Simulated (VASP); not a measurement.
Write the native input for VASP 6.6.1 that does the following.

| Property | Result |
| --- | --- |
| Task | relaxation of cell and atoms |
| Functional | PBE |
| Potentials or basis | VASP PAW PBE potentials, release 64 (Sn_d, F) |
| Cutoff | 520 eV |
| k mesh | 8 × 8 × 8 |
| Occupations | gaussian, width 0.1 eV |
| Spin | no spin polarisation |
| Further INCAR settings | ALGO = Normal; EDIFF = 1e-06; IBRION = 2; EDIFFG = -0.01; NSW = 90; ISIF = 3 |

The structure of SnF3 lies in POSCAR:

```
SnF3
1.0
    4.3220000000      0.0000000000      0.0000000000
    0.0000000000      4.3220000000      0.0000000000
    0.0000000000      0.0000000000      4.3220000000
Sn F
1 3
Direct
    0.0000000000      0.0000000000      0.0000000000
    0.5000000000      0.0000000000      0.0000000000
    0.0000000000      0.5000000000      0.0000000000
    0.0000000000      0.0000000000      0.5000000000
```

The cell was built by a generator and needn't be a form met in nature.

These files were run (other wordings do the same):

INCAR

```
SYSTEM = SnF3
ALGO = Normal ; EDIFF = 1E-6
EDIFFG = -0.01 ; ENCUT = 520
GGA = PE ; IBRION = 2
ISIF = 3 ; ISMEAR = 0
KPAR = 2 ; LASPH = .True.
LCHARG = .False. ; LREAL = .False.
LWAVE = .False. ; NELM = 120
NSW = 90 ; PREC = Accurate
SIGMA = 0.1
```

KPOINTS

```
k-points
0
Gamma
  8 8 8
  0 0 0
```

Potentials or basis: VASP PAW PBE potentials, release 64 (Sn_d, F).

Run with:

```sh
$ cat potpaw_PBE.64/Sn_d/POTCAR potpaw_PBE.64/F/POTCAR > POTCAR
$ mpirun -np 2 vasp_std > vasp.out
```

Results of the run:

```yaml
Relaxed_volume: 20.25 Å³/atom
Relaxed_cell: a = 4.327 Å, b = 4.327 Å, c = 4.327 Å, α = 90.00°, β = 90.00°, γ = 90.00°
Space_group_after_relaxing_to_0.05_Å: Pm-3m (No. 221)
Energy_gained_by_relaxing: 0.0 meV/atom
Ionic_steps: 2
Pressure_after_relaxing: -0.1 GPa
Band_gap_on_the_k_mesh: none (metal or under the smearing width)
```

Caveat: an odd number of electrons without spin polarisation forces a metal; a magnetic or distorted state may lie lower.

Wall time 14 s on 2 MPI ranks on Intel(R) Xeon(R) 6975P-C (Granite Rapids), on a shared host, peak memory 0.19 GiB a rank.
